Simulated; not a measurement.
The calculation used DFT PBE, scalar-relativistic, plane waves, PAW. All cells share a 420 eV cutoff and Γ-centred k meshes spaced about 0.3 Å⁻¹ or finer (0.25 for metals, 2π included). No spin polarisation.

All energies are static (0 K, no zero-point motion).

Two forms of Ti2C were relaxed alike.

1.

```
Ti C
1.0
     1.54190    0.89022    4.82753
    -1.54190    0.89022    4.82753
     0.00000   -1.78044    4.82753
Ti C
2 1
Direct
  0.74530 0.74530 0.74530
  0.25470 0.25470 0.25470
  0.00000 0.00000 0.00000
```

2.

```
Ti C
1.0
     5.03003    0.00000    0.00000
     0.00000    5.03003    0.00000
     0.00000    0.00000    3.13728
Ti C
4 2
Direct
  0.29871 0.29871 0.00000
  0.70129 0.70129 0.00000
  0.79871 0.20129 0.50000
  0.20129 0.79871 0.50000
  0.00000 0.00000 0.00000
  0.50000 0.50000 0.50000
```

Question: Which is lower in energy, and by how much?

Answer: They are level within the accuracy (6 meV/atom apart, with cell 1 the lower in these runs). Cell 1 has the anti-cadmium chloride type, space group R-3m (No. 166), 13.3 Å³/atom and no gap on its mesh; cell 2 has the anti-rutile type, space group P4_2/mnm (No. 136), 13.2 Å³/atom and no gap. In cell 1, Ti has 3 C at 2.11 Å, 3 Ti at 2.89 Å and 9 Ti at 3.08–3.11 Å; around C lie 6 Ti at 2.11 Å. In cell 2, Ti is surrounded by 3 C at 2.12 Å and 11 Ti at 2.86–3.14 Å; C has 6 Ti at 2.12 Å. Both come from trial cells of a structure search, whose lowest cell (Fd-3m, 13.4 Å³/atom) lies 12 meV/atom below the lower of the two.

The k mesh leaves some 4 meV/atom of noise in the energy of each metallic cell. Trial moments fell under 0.15 μB along the way in R-3m and P4_2/mnm; another start might hold them. Cells relaxed within their symmetry can be saddle points. Some candidate types were left out of the draw beforehand, so a known form may be missing.

Wall-clock times, where recorded: PBE single point (2 runs, 3 to 6 atoms), 13 to 32 s each; PBE cell relaxation (3 runs, 3 to 12 atoms), 75 s to 2.6 min each. They ran on one thread of AMD EPYC (Zen 3). Launch command: `dft run input.yaml --threads 1 --pin off --max-ram 2560MiB --backend cpu --events-out ev --progress --plain --runs-dir out`. This isn't a like-for-like benchmark. The hosts were shared, so the times are rough. The program was a development build.
